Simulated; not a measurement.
**Pd, dhcp: geometry optimisation**

Theory: DFT, r2SCAN, plane waves (500 eV) with PAW, scalar-relativistic. The PAW files were generated under PBE, with cores re-solved for the functional.

k-point mesh 13×13×4, Fermi-Dirac smearing 0.05 eV, starting moments 0.50 ×2, -0.50 ×2 μB. Cell and atoms relax.

Starting structure:

```cif
data_structure
_symmetry_space_group_name_H-M 'P 1'
_symmetry_Int_Tables_number 1
_cell_length_a 2.7505
_cell_length_b 2.7505
_cell_length_c 8.9831
_cell_angle_alpha 90.000
_cell_angle_beta 90.000
_cell_angle_gamma 120.000
_cell_volume 58.85
loop_
_atom_site_label
_atom_site_type_symbol
_atom_site_fract_x
_atom_site_fract_y
_atom_site_fract_z
_atom_site_occupancy
Pd1 Pd 0.00000 0.00000 0.00000 1
Pd2 Pd 0.00000 0.00000 0.50000 1
Pd3 Pd 0.33333 0.66667 0.25000 1
Pd4 Pd 0.66667 0.33333 0.75000 1
```

The pressure at the start is 3.7 GPa. By how much does the volume change?

From 14.71 to 15.00 Å³ per atom, 1.9 %. The final cell has a = 2.758 Å, c = 9.109 Å (c/a = 3.303).

How much energy does the relaxation gain?

3.9 meV per atom.

Which magnetic state does it end in?

ferromagnetic, net 0.38 μB per atom; moments 0.41 ×2, 0.39 ×2 μB.

Cost: the r2SCAN relaxation behind this (4 atoms in its input) took 6.6 min on one thread of Intel Xeon Platinum 8259CL (Skylake/Cascade Lake). Launch command: `dft run input.yaml --threads 1 --pin off --max-ram 3584MiB --backend cpu --events-out ev --progress --plain --runs-dir out`. The host was shared, so the time is rough. The program was a development build.
